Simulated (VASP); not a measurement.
Runs of VASP 6.6.1 on SbPd. It takes space group F-43m (No. 216, cubic). The conventional cell has a = 5.916 Å, b = 5.916 Å, c = 5.916 Å, α = 90.00°, β = 90.00°, γ = 90.00°. Pd (site symmetry -43m) has 4 Sb at 2.56 Å as nearest neighbours. Around Sb (site symmetry -43m) lie 4 Pd at 2.56 Å. Measurements of this composition are mostly on another form, of space group No. 194.

```tsv
cell	gap on the mesh (eV)	pressure (GPa)
F-43m, 25.88 Å³/atom	none	-0.2
F-43m, 19.94 Å³/atom	none	40.9
strain e1 = +0.02, atoms carried along	none	(a)
atom 1 (Pd) moved 0.2 Å along y	none	1.5
```

Alike in all rows: task single point; level PBEsol; potentials or basis VASP PAW PBE potentials, release 64 (Pd, Sb); no spin polarisation; k mesh 10 × 10 × 10; cutoff (eV) 520; smearing gaussian 0.05 eV.

Task: Fill in the values left out.

Result: (a) -1.8.

Caveats: the PAW data sets were made with another functional, which shifts forces and pressure a little; the pressure on the cell as given is tens of GPa (some runs).

A k mesh can miss the band edges, and the runs leave out spin-orbit coupling on Pd, Sb.

A gap of «none» marks a metal or a gap under the smearing width.

Run times: 4 timed runs behind this (PBEsol single point; inputs of 2 atoms) needed 47 s to 2.7 min of wall time each, on one MPI rank of AMD EPYC 7R43 (Zen 3). Launch command: `mpirun -np 1 vasp_std > vasp.out`. The hosts were shared with other jobs.
